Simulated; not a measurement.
The structure comes from a relaxation in the same program, started in the rocksalt type. Whether it is a known phase or the ground state wasn't checked. The listed cell was then made from it by scaling, straining or moving an atom.

CsBr: DFT, r2SCAN, all-electron LAPW, scalar-relativistic. What sets it apart from a plain run of this crystal: functional r2scan, volume scaled by 1.04.

Command: `dft run input.yaml --threads 1 --pin off --max-ram 2048MiB --backend cpu --events-out ev --progress --plain --runs-dir out` The run took about 13 s on 1 thread of a shared machine.

```yaml
crystal:
  lattice:
    - [0.0, 3.7407424433, 3.7407424433]
    - [3.7407424433, 0.0, 3.7407424433]
    - [3.7407424433, 3.7407424433, 0.0]
  atoms:
    - { symbol: Cs, position: [0.0, 0.0, 0.0] }
    - { symbol: Br, position: [0.5, 0.5, 0.5] }
kpoints:
  mp_grid: { grid: [10, 10, 10] }
scf:
  occupations: { method: fermi_dirac, width: 0.03 }
hamiltonian:
  xc: r2scan
  pseudopotentials: { kind: all_electron, lapw: { basis_error: 0.001 } }
output:
  forces: true
  stress: true
  eigenvalues: true
```

Output (standing set-up lines are left out):

```
LAPW: plane waves up to 5.120 Å⁻¹, error target 1.0e-3 eV per atom; small_component_spin mean_spin; Br in spheres of 1.838 Å, 23 of its electrons in bands, Dirac shells []; Cs in spheres of 1.903 Å, 25 of its electrons in bands, Dirac shells []
Functional definition: r2SCAN
  parameter k0 = 0.174
  parameter k1 = 0.065
  parameter a1 = 4.9479
  exchange = r2scan_x(k0 = k0, k1 = k1, a1 = a1)
  correlation = r2scan_c
Crystal: 2 atoms, lattice volume = 104.690 Å³
Basis set: ecut = 99.86113115187686 eV, 259 PW (Γ), exchange–correlation at level 3
Functional: x = r2scan, c = r2scan; τ floored in thin density (d = 2e-4 eV/Å³)
iter 1 solved again at ethr=1.10e-3 eV; its pass at ethr=1.00e-1 eV (dr2=5.28e-1 eV) is discarded
SCF iter   1: F=—  HF=-282855.108119 eV  |F-HF|=—  |Δ(HF+E_count)|=         —  Δρ=1.24e-2  dr2=5.27e-1  dr2_τ=1.06e-1  ethr=1.10e-3  ⟨swp⟩=2.3  Hψ=8005  notcnv=0
preconditioner: auto → Resta (q_TF=auto, 2.396 Å⁻¹)  ε∞=2.1  [insulator: Δε(μ)=5.634 eV  Ē_g=12.782 eV  σ=0.030 eV  W_gap=1.00  n_scr=26 (ndim 8)  ℏωp=13.6 eV  f_vac=0.286  D(μ)=0.00/eV (n_scr^D=0)  ε∞_Penn≈2.1]
SCF iter   2: F=—  HF=-282854.717622 eV  |F-HF|=—  |Δ(HF+E_count)|=   3.90e-1  Δρ=5.88e-3  dr2=1.26e-1  dr2_τ=3.00e-2  ethr=1.10e-3  ⟨swp⟩=3.0  Hψ=4784  notcnv=0
SCF iter   3: F=—  HF=-282854.722025 eV  |F-HF|=—  |Δ(HF+E_count)|=   4.40e-3  Δρ=3.20e-3  dr2=3.85e-2  dr2_τ=2.55e-3  ethr=2.62e-4  ⟨swp⟩=2.0  Hψ=4569  notcnv=0
iter 4 solved again at ethr=3.35e-6 eV; its pass at ethr=8.02e-5 eV (dr2=1.61e-3 eV) is discarded
SCF iter   4: F=—  HF=-282854.738743 eV  |F-HF|=—  |Δ(HF+E_count)|=         —  Δρ=6.74e-4  dr2=1.61e-3  dr2_τ=1.07e-2  ethr=3.35e-6  ⟨swp⟩=2.0  Hψ=7451  notcnv=0
the basis was enlarged: its passes take 2.4 MiB over the memory plan, 1 of 1 planned eigensolver slots
SCF iter   5: F=—  HF=-282854.740930 eV  |F-HF|=—  |Δ(HF+E_count)|=   2.19e-3  Δρ=1.50e-4  dr2=4.40e-5  dr2_τ=8.11e-5  ethr=3.35e-6  ⟨swp⟩=2.9  Hψ=4750  notcnv=0
SCF iter   6: F=—  HF=-282854.741240 eV  |F-HF|=—  |Δ(HF+E_count)|=   3.10e-4  Δρ=2.52e-5  dr2=6.23e-7  dr2_τ=4.55e-5  ethr=9.16e-8  ⟨swp⟩=3.0  Hψ=4828  notcnv=0
SCF iter   7: F=—  HF=-282854.741255 eV  |F-HF|=—  |Δ(HF+E_count)|=   1.53e-5  Δρ=1.33e-5  dr2=2.18e-7  dr2_τ=1.44e-7  ethr=1.30e-9  ⟨swp⟩=3.0  Hψ=4794  notcnv=0
SCF iter   8: F=-282854.741257 eV  HF=-282854.741257 eV  |F-HF|=4.13e-8  |Δ(HF+E_count)|=   1.70e-6  Δρ=2.23e-6  dr2=1.09e-8  dr2_τ=6.36e-9  ethr=4.54e-10  ⟨swp⟩=3.0  Hψ=4700  notcnv=0
SCF 1 converged in 8 iterations: F = -282854.741257 eV  dr2 = 1.09e-8
SCF converged after 8 iterations
Free energy (F): -282854.741257 eV
Harris-Foulkes:  -282854.741257 eV  (|F-HF|=4.13e-8)
Internal energy: -282854.741257 eV  (E = F + TS)
E sigma→0 (E₀):  -282854.741257 eV
Fermi energy:    4.593563 eV
--- Per-component energies (eV) ---
  E_band       = -3222.695525
  E_kinetic    = 297980.600235
  E_xc         = -7795.305423
  E_electrostatic = -573040.036069  (all electrons and nuclei)
  E_smearing   = -0.000000  (= −TS)
  E_closure    = 0.000000  (closes the sum)
  Σ components = -282854.741257   (vs F -282854.741257, Δ=0.00e0)
  Basis errors (estimates in eV, not in F): energy 5.5e-4 per atom: plane waves 5.0e-4 (2.6e-4 summed), levels above the bands 1.7e-81, relativity 2.0e-7, radial functions 5.1e-5, core shells 7.8e-7; eigenvalues (radial functions only) 9.2e-6; not estimated: angular momenta, meshes, grids; target (lapw.basis_error) 1.0e-3; muffin-tin radii Br 1.838 Å, Cs 1.903 Å
--- Forces (eV/Å), atoms counted from 1 ---
  atom   1  Cs    -0.00000000     0.00000000     0.00000000
  atom   2  Br     0.00000000    -0.00000000    -0.00000000
  max |Σ_I F_I| component: 1.71e-30 eV/Å
--- Stress (GPa, compression-positive) ---
       -0.677343      -0.000000       0.000000
       -0.000000      -0.677343      -0.000000
        0.000000      -0.000000      -0.677343
  P = ⅓ Tr σ = -0.6773 GPa (-6.773 kbar)
--- Band table (eV; the first three rows and the last of 47) ---
  k-point 0: bands = ["-166.2810", "-166.2810", "-166.2810", "-154.6539", "-154.6539", "-154.6539", "-65.9479", "-65.9479", "-65.9479", "-65.9459", "-65.9459", "-56.7115", "-56.7115", "-56.7107", "-56.7107", "-56.7107", "-17.8596", "-10.2502", "-4.2532", "-4.2532", "-4.2532", "2.1537", "2.1537", "2.1537", "6.8950", "9.1339", "9.1339", "9.1339", "10.0191"]
  k-point 1: bands = ["-166.2810", "-166.2810", "-166.2810", "-154.6539", "-154.6539", "-154.6539", "-65.9479", "-65.9479", "-65.9479", "-65.9459", "-65.9459", "-56.7115", "-56.7115", "-56.7107", "-56.7107", "-56.7107", "-17.8582", "-10.2527", "-4.2579", "-4.2538", "-4.2538", "2.0851", "2.1257", "2.1257", "7.0911", "9.0666", "9.2325", "9.2325", "10.1491"]
  k-point 2: bands = ["-166.2810", "-166.2810", "-166.2810", "-154.6539", "-154.6539", "-154.6539", "-65.9479", "-65.9479", "-65.9479", "-65.9459", "-65.9459", "-56.7115", "-56.7115", "-56.7107", "-56.7107", "-56.7107", "-17.8546", "-10.2591", "-4.2702", "-4.2554", "-4.2554", "1.9205", "2.0544", "2.0544", "7.6197", "8.9751", "9.5206", "9.5206", "10.5176"]
  k-point 46: bands = ["-166.2810", "-166.2810", "-166.2810", "-154.6539", "-154.6539", "-154.6539", "-65.9479", "-65.9479", "-65.9479", "-65.9459", "-65.9459", "-56.7115", "-56.7115", "-56.7107", "-56.7107", "-56.7107", "-17.8414", "-10.2522", "-4.4294", "-4.3881", "-4.2721", "1.8499", "2.0287", "2.0599", "8.5069", "9.3678", "9.9928", "10.9546", "11.8445"]
```
